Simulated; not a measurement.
Trial structure of ZnInO, not yet relaxed:

```cif
data_structure
_symmetry_space_group_name_H-M 'P 1'
_symmetry_Int_Tables_number 1
_cell_length_a 3.8698
_cell_length_b 3.8698
_cell_length_c 7.3385
_cell_angle_alpha 90.000
_cell_angle_beta 90.000
_cell_angle_gamma 90.000
_cell_volume 109.90
loop_
_atom_site_label
_atom_site_type_symbol
_atom_site_fract_x
_atom_site_fract_y
_atom_site_fract_z
_atom_site_occupancy
Zn1 Zn 0.00000 0.00000 0.00000 1
Zn2 Zn 0.50000 0.50000 0.00000 1
In1 In 0.00000 0.50000 0.34808 1
In2 In 0.50000 0.00000 0.65192 1
O1 O 0.00000 0.50000 0.75864 1
O2 O 0.50000 0.00000 0.24136 1
```

Level of theory: DFT PBE, scalar-relativistic, plane waves, PAW. Cutoff 420 eV; k points 4×4×4 on the computed 6-atom cell (Γ-centred); Gaussian smearing, width 0.10 eV; no spin polarisation.

Formation energies are uncorrected and refer to the elements' standard structures at the same level (O₂ as a molecule).

Q: What does a single point on this coarse mesh give?

A: The pressure is -6.2 GPa (the mean over three directions, positive in compression), the largest force is 0.95 eV/Å, and the energy is −0.11 eV/atom against the elements. The shortest distance is 2.62 Å.

Q: Is it a good guess?

A: A rough one: relaxing gains about 0.48 eV/atom (the start's value is from the coarse mesh, so the gain is rough) in 37 ionic steps and ends at −0.59 eV/atom on the finer mesh. The symmetry stays P4/nmm (No. 129). The volume per atom grows by 7.4 %, from 18.3 to 19.7 Å³. The shortest distance goes from 2.62 Å (Zn–O) to 2.04 Å (Zn–O). Conventional cell: a = 3.967 Å, c = 7.502 Å. Zn is surrounded by 4 O at 2.04 Å and 4 Zn at 2.81 Å; In has 4 In at 3.06 Å; O is surrounded by 4 Zn at 2.04 Å.

The last run used a 10×10×6 mesh (in the run's order of axes) for its 6-atom cell and Gaussian smearing of 0.10 eV. No dispersion correction is applied, so the spacing and binding between layers, chains or molecules are poorly described. The relaxation can't lower the symmetry of the start, and the grade says only how near the guess is to its own end. Symmetry constrained the relaxation, so the result can be a saddle point. Another cell of ZnInO relaxed alike, in P4/nmm, lies 121 meV/atom lower, so this cell isn't the stable form at this level.

Wall times with 6 atoms in the input, where recorded: PBE single point (3 runs), 8.2 to 33 s each; PBE cell relaxation (4 runs), 89 s to 21 min each. They ran on one thread of Intel Xeon at 2.5 GHz (Skylake/Cascade Lake). Launch command: `dft run input.yaml --threads 1 --pin off --max-ram 2560MiB --backend cpu --events-out ev --progress --plain --runs-dir out`. Each time covers all that its run computed. The hosts were shared, and the program was a development build.
